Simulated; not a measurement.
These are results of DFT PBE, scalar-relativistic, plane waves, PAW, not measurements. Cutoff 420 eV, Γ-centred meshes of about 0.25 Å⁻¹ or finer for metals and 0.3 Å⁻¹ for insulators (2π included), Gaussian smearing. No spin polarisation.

Temperature and zero-point effects are left out.

Two relaxed structures of Ti₅SiMo:

A.

```xyz
7
Lattice="4.4533 0.0000 0.0000 0.0000 4.4533 0.0000 0.0000 0.0000 6.1087" Properties=species:S:1:pos:R:3 pbc="T T T"
Ti    0.0000    2.2267    1.5755
Ti    0.0000    2.2267    4.5332
Ti    2.2267    0.0000    1.5755
Ti    2.2267    0.0000    4.5332
Ti    0.0000    0.0000    0.0000
Si    0.0000    0.0000    3.0544
Mo    2.2267    2.2267    0.0000
```

B.

```xyz
7
Lattice="4.2252 0.0000 0.0000 0.0000 4.2252 0.0000 0.0000 0.0000 6.6372" Properties=species:S:1:pos:R:3 pbc="T T T"
Ti    0.0000    2.1126    1.7707
Ti    0.0000    2.1126    4.8665
Ti    2.1126    0.0000    1.7707
Ti    2.1126    0.0000    4.8665
Ti    0.0000    0.0000    0.0000
Si    2.1126    2.1126    0.0000
Mo    0.0000    0.0000    3.3186
```

**Question.** Which arrangement of the elements on these sites is preferred, and by what margin?

**Answer.** A is lower, by 24 meV/atom. The two share one framework of sites and differ in which element sits where. A has space group P4/mmm (No. 123), 17.3 Å³/atom and no gap on its mesh; B has space group P4/mmm (No. 123), 16.9 Å³/atom and no gap. Counting Mo or Ti atoms around Si (for each partner element, those within 1.25 times its shortest distance or 1.15 times the sum of covalent radii, where it is the nearest in units of that sum or under 1.3; a plus sign parts groups by distance over the sum of covalent radii), A has Si 8+2 and B has Si 12. Both come from trial cells of a structure search.

The k mesh leaves some 4 meV/atom of noise in the energy of each metallic cell. Trial moments fell under 0.15 μB along the way in P4/mmm; another start might hold them. A has imaginary phonons (to 27i cm⁻¹ on its k mesh, which matters in a metal), so it may be a saddle point. A kick in its own cell came back all the same. With atoms moved at random, B came back.

Wall times, where recorded: PBE single point (2 runs, 7 atoms), 13 to 14 s each on one thread; PBE cell relaxation (2 runs, 7 atoms), 47 to 61 s each on one thread; PBE phonon run, 6.1 min on 3 threads. They ran on Intel Xeon 6975P-C (Granite Rapids). Launch command of the longest: `dft run input.yaml --threads 3 --pin off --max-ram 7680MiB --backend cpu --events-out ev --progress --plain --runs-dir out`. The times give a sense of scale, and aren't a controlled comparison. The hosts were shared, and the program was a development build.
